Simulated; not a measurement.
## CsAcSe2 in the NaFeO2-type structure

Computed with an electronic-structure code (plane waves, PAW, 600 eV cutoff): PBEsol, scalar-relativistic, no spin polarisation, 6×6×6 k-mesh, Gaussian smearing of 0.05 eV. The datasets are the program's generated set soft_2.

```
CELL_PARAMETERS angstrom
2.28333 1.31828 8.26083
-2.28333 1.31828 8.26083
0.00000 -2.63657 8.26083
ATOMIC_POSITIONS crystal
Cs 0.50000 0.50000 0.50000
Ac 0.00000 0.00000 0.00000
Se 0.26719 0.26719 0.26719
Se 0.73281 0.73281 0.73281
```

This is a trial structure made by placing the elements on a prototype's sites, so it needn't be the stable form.

Cell and atoms are those of this level's equilibrium.

The cell has space group R-3m (read at 0.01 Å). In it the stress is 0.05, 0.05, 0.04, 0.00, 0.00, 0.00 GPa and the largest force component 0.000 eV/Å. Each change below starts from this cell, without further relaxation. Stress is in GPa, positive in compression, in the order xx, yy, zz, yz, xz, xy; energies are counted from the cell above.

Task: One atom was moved along a Cartesian axis, and these forces appeared. Which atom, and about how far?
```
atom  Fx (eV/Å)      Fy      Fz
 Cs1      0.000   0.017   0.000
 Ac2      0.000  -0.469   0.009
 Se3      0.000   0.264  -0.047
 Se4      0.000   0.187   0.038
```

Result: Atom 2 (Ac) is moved by 0.12 Å along y; the energy changes by 27.8 meV per cell.

Task: What stress follows from an engineering strain of 3 % in xz, atoms carried along?

Result: 0.11, 0.08, 0.09, 0.03, -0.87, -0.40 GPa; the energy changes by 12.2 meV per cell. The gap on the mesh goes from 2.26 eV to 2.23 eV.
| atom | Fx (eV/Å) | Fy | Fz |
| --- | --- | --- | --- |
| Cs1 | 0.000 | 0.000 | 0.000 |
| Ac2 | 0.000 | 0.000 | 0.000 |
| Se3 | 0.133 | -0.005 | -0.004 |
| Se4 | -0.133 | 0.005 | 0.004 |
The change of the stress over the strain gives a clamped-atom stiffness of about 29 GPa for this component.
In a harmonic crystal the energy would rise by V(½Cε² − σ₀ε), with σ₀ the stress of the unstrained cell, = 12.2 meV, which matches.

Semilocal functionals underestimate band gaps, commonly by a third or more. No spin–orbit coupling, a notable omission for heavy elements.

Two of the runs behind this (PBEsol single point; inputs of 4 atoms) took 14 s of wall time each, on 4 threads (processor not recorded). The program was a development build.
